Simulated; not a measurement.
## What a trial cell of Sr₃Rh relaxes into

These are results of DFT PBE, scalar-relativistic, plane waves, PAW, not measurements. Cutoff 420 eV, Γ-centred k mesh, Gaussian smearing, no spin polarisation in the final step.

A relaxed cell is given with its space group left out.

```
CELL_PARAMETERS angstrom
6.49669 0.00000 0.00000
0.00000 6.49669 0.00000
0.00000 0.00000 6.49669
ATOMIC_POSITIONS crystal
Sr 0.00000 0.50000 0.25000
Sr 0.00000 0.50000 0.75000
Sr 0.25000 0.00000 0.50000
Sr 0.75000 0.00000 0.50000
Sr 0.50000 0.75000 0.00000
Sr 0.50000 0.25000 0.00000
Rh 0.00000 0.00000 0.00000
Rh 0.50000 0.50000 0.50000
```

Formation energies are uncorrected and refer to the elements' standard structures at the same level.

What space group does it have?

Pm-3n (No. 223). Conventional cell: a = 6.497 Å. Sr is coordinated by 2 Sr at 3.25 Å, 4 Rh at 3.63 Å and 8 Sr at 3.98 Å; Rh is coordinated by 12 Sr at 3.63 Å.

How far does it lie from the elements in energy?

0.27 eV/atom.

Is it a metal?

Yes, bands cross the Fermi level on the 6×6×6 mesh.

The final run used a 6×6×6 mesh on its 8-atom cell and 0.10 eV smearing. The k mesh leaves about 4 meV/atom of noise in metals. The cell came from a trial start, so Sr₃Rh may not exist in this structure.

Cost: 5 runs of about 13 core-minutes in all, on Intel Xeon 6975P-C (Granite Rapids) (shared hosts).